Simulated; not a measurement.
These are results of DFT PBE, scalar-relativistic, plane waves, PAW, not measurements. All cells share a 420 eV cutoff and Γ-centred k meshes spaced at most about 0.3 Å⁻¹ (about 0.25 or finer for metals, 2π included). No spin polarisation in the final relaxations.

All energies are static (0 K, no zero-point motion).

Compare these two cells of In2GaN, each relaxed at this level.

A.

```cif
data_structure
_symmetry_space_group_name_H-M 'P-6m2'
_symmetry_Int_Tables_number 187
_cell_length_a 3.3908
_cell_length_b 3.3908
_cell_length_c 7.5793
_cell_angle_alpha 90.000
_cell_angle_beta 90.000
_cell_angle_gamma 120.000
_cell_volume 75.47
loop_
_atom_site_label
_atom_site_type_symbol
_atom_site_symmetry_multiplicity
_atom_site_Wyckoff_symbol
_atom_site_fract_x
_atom_site_fract_y
_atom_site_fract_z
_atom_site_occupancy
In1 In 2 g 0.00000 0.00000 0.80933 1
Ga1 Ga 1 f 0.66667 0.33333 0.50000 1
N1 N 1 e 0.66667 0.33333 0.00000 1
```

B.

```cif
data_structure
_symmetry_space_group_name_H-M 'P6/mmm'
_symmetry_Int_Tables_number 191
_cell_length_a 5.6447
_cell_length_b 5.6447
_cell_length_c 3.4932
_cell_angle_alpha 90.000
_cell_angle_beta 90.000
_cell_angle_gamma 120.000
_cell_volume 96.39
loop_
_atom_site_label
_atom_site_type_symbol
_atom_site_symmetry_multiplicity
_atom_site_Wyckoff_symbol
_atom_site_fract_x
_atom_site_fract_y
_atom_site_fract_z
_atom_site_occupancy
In1 In 2 c 0.33333 0.66667 0.00000 1
Ga1 Ga 1 b 0.00000 0.00000 0.50000 1
N1 N 1 a 0.00000 0.00000 0.00000 1
```

**Question.** Which is lower in energy, and by how much?

**Answer.** A is lower, by 171 meV/atom. A has space group P-6m2 (No. 187), 18.9 Å³/atom and no gap on its mesh; B has space group P6/mmm (No. 191), 24.1 Å³/atom and no gap. Counting Ga or In atoms around N (for each partner element, those within 1.25 times its shortest distance or 1.15 times the sum of covalent radii, where it is the nearest in units of that sum or under 1.3), A has N 6 and B has N 2. The denser one is the lower, and pressure would at first widen the difference. Even the lower one lies +0.37 eV/atom against the reference forms of the elements (uncorrected), so neither is stable at this level. In A, In is surrounded by 3 N at 2.43 Å, 1 In at 2.89 Å and 3 Ga at 3.05 Å; Ga has 6 In at 3.05 Å, 6 Ga at 3.39 Å and 2 N at 3.79 Å; N is surrounded by 6 In at 2.43 Å, 6 N at 3.39 Å and 2 Ga at 3.79 Å. In B, In has 3 N at 3.26 Å, 3 In at 3.26 Å, 2 In at 3.49 Å and 6 Ga at 3.70 Å; around Ga lie 2 N at 1.75 Å, 2 Ga at 3.49 Å and 12 In at 3.70 Å; around N lie 2 Ga at 1.75 Å and 6 In at 3.26 Å. Both come from invented guesses.

A magnetic state wasn't ruled out in cells without spin, among them P-6m2. Cells relaxed within their symmetry can be saddle points.

The preference for A probably reflects how many neighbours nitrogen has rather than the strength of each bond. In B, nitrogen sits in linear Ga–N chains whose 1.75 Å contacts are shorter than the tetrahedral bonds of GaN, as expected for two-coordinate nitrogen with some π character. Indium, at 3.26 Å from nitrogen, is left essentially to metallic bonding in an open framework. A gives up Ga–N bonding altogether and surrounds nitrogen with six indium atoms at 2.43 Å, individually weak contacts compared with those in wurtzite InN, but together with the denser metal packing apparently enough to outweigh the chains.

The missing gap in both cells fits the electron count: trivalent metals supply more electrons than one nitride ion can take up, leaving the rest in metal–metal states. Neither cell gives nitrogen the tetrahedral gallium environment it favours in GaN. Since GaN is strongly bound, segregation into GaN and indium metal is the natural competitor, and the driving force for decomposition is probably larger than the comparison with the elements suggests.

Time and hardware: of two of the runs behind this (PBE cell relaxation; inputs of 4 atoms), the shorter needed 3.3 min of wall time and the longer 3.4 min, on one thread of Arm Neoverse V2. Launch command: `dft run input.yaml --threads 1 --pin off --max-ram 2560MiB --backend cpu --events-out ev --progress --plain --runs-dir out`. The hosts were shared with other jobs. The program was a development build.
